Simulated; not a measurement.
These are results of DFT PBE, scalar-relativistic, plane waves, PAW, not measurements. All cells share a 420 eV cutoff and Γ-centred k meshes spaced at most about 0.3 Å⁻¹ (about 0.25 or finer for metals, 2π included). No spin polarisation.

All energies are static (0 K, no zero-point motion).

Compare these two cells of Zr₆GeRu, each relaxed at this level.

A.

```
CELL_PARAMETERS angstrom
0.00000 4.33448 4.33448
4.33448 0.00000 4.33448
4.33448 4.33448 0.00000
ATOMIC_POSITIONS crystal
Zr 0.50000 0.00000 0.00000
Zr 0.00000 0.50000 0.50000
Zr 0.00000 0.50000 0.00000
Zr 0.50000 0.00000 0.50000
Zr 0.00000 0.00000 0.50000
Zr 0.50000 0.50000 0.00000
Ge 0.00000 0.00000 0.00000
Ru 0.50000 0.50000 0.50000
```

B.

```
CELL_PARAMETERS angstrom
5.44533 0.00000 0.00000
0.00000 5.44533 0.00000
0.00000 0.00000 5.44533
ATOMIC_POSITIONS crystal
Zr 0.00000 0.50000 0.75392
Zr 0.50000 0.24608 0.00000
Zr 0.75392 0.00000 0.50000
Zr 0.00000 0.50000 0.24608
Zr 0.50000 0.75392 0.00000
Zr 0.24608 0.00000 0.50000
Ge 0.50000 0.50000 0.50000
Ru 0.00000 0.00000 0.00000
```

Question: Which is lower in energy, and by how much?

Answer: B is lower, by 52 meV/atom. A has space group Fm-3m (No. 225), 20.4 Å³/atom and no gap on its mesh; B has space group Pm-3 (No. 200), 20.2 Å³/atom and no gap. Counting Ru or Zr atoms around Ge (for each partner element, those within 1.25 times its shortest distance or 1.15 times the sum of covalent radii, where it is the nearest in units of that sum or under 1.3), A and B both have Ge 12. Both come from invented guesses. The lowest form computed isn't among them: it has space group P4/mmm (No. 123), 20.5 Å³/atom and lies 29 meV/atom below the best shown.

Cells relaxed within their symmetry can be saddle points. Some types were kept out of the candidates beforehand, so the set may lack a known form.
